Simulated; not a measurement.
**Property card for SnGe₂Se₃**

All numbers below come from DFT PBE, scalar-relativistic, plane waves, PAW.

Settings: cutoff 420 eV, Γ-centred mesh 12×12×12 on the computed 6-atom cell, Gaussian smearing of 0.01 eV; no spin polarisation.

The structure is relaxed at this level of theory with its symmetry kept, and needn't be the ground state of this composition.

```cif
data_structure
_symmetry_space_group_name_H-M 'P 1'
_symmetry_Int_Tables_number 1
_cell_length_a 9.1950
_cell_length_b 9.1950
_cell_length_c 9.1950
_cell_angle_alpha 154.155
_cell_angle_beta 154.155
_cell_angle_gamma 36.875
_cell_volume 147.54
loop_
_atom_site_label
_atom_site_type_symbol
_atom_site_fract_x
_atom_site_fract_y
_atom_site_fract_z
_atom_site_occupancy
Sn1 Sn 0.50000 0.50000 0.00000 1
Ge1 Ge 0.82918 0.82918 0.00000 1
Ge2 Ge 0.17082 0.17082 0.00000 1
Se1 Se 0.67282 0.67282 0.00000 1
Se2 Se 0.00000 0.00000 0.00000 1
Se3 Se 0.32718 0.32718 0.00000 1
```

(1) Formation energy from the elements' standard states (uncorrected)?

(2) Kohn–Sham band gap?

(3) Orbital (Löwdin) character of the top 1 eV of the valence band?

(4) Orbital (Löwdin) character of the lowest 1 eV of the conduction band?

(5) Bader charge by site (e)?

Answers

(1) -0.265 eV/atom.

(2) 0.04 eV.

(3) Se 4p 53 %, Sn 5s 16 %, Ge 4p 11 %, Sn 5p 9 %.

(4) Ge 4p 63 %, Sn 5p 16 %, Se 4p 9 %, Se 4s 8 %.

(5) Sn (1 in the cell) 0.88, Ge (2 in the cell) 0.68, Se (2 in the cell) -0.72, Se (1 in the cell) -0.81.

Another cell of SnGe2Se3 relaxed alike, in Cm, lies 25 meV/atom lower, so this cell isn't the stable form at this level.

The cell was found from a structure generator's guess, not taken from experiment. Kohn–Sham gaps at this level usually fall short of measured ones. Löwdin shares on free-atom orbitals overweight diffuse shells in the empty bands.

Wall time of the runs with 6 atoms in the input, where recorded: PBE single point, 2.3 min; PBE cell relaxation (2 runs), 2.3 to 2.7 min each. They ran on one thread of Intel Xeon 6975P-C (Granite Rapids). Launch command: `dft run input.yaml --threads 1 --pin off --max-ram 2560MiB --backend cpu --events-out ev --progress --plain --runs-dir out`. Each time covers all that its run computed. The hosts were shared, and the program was a development build.
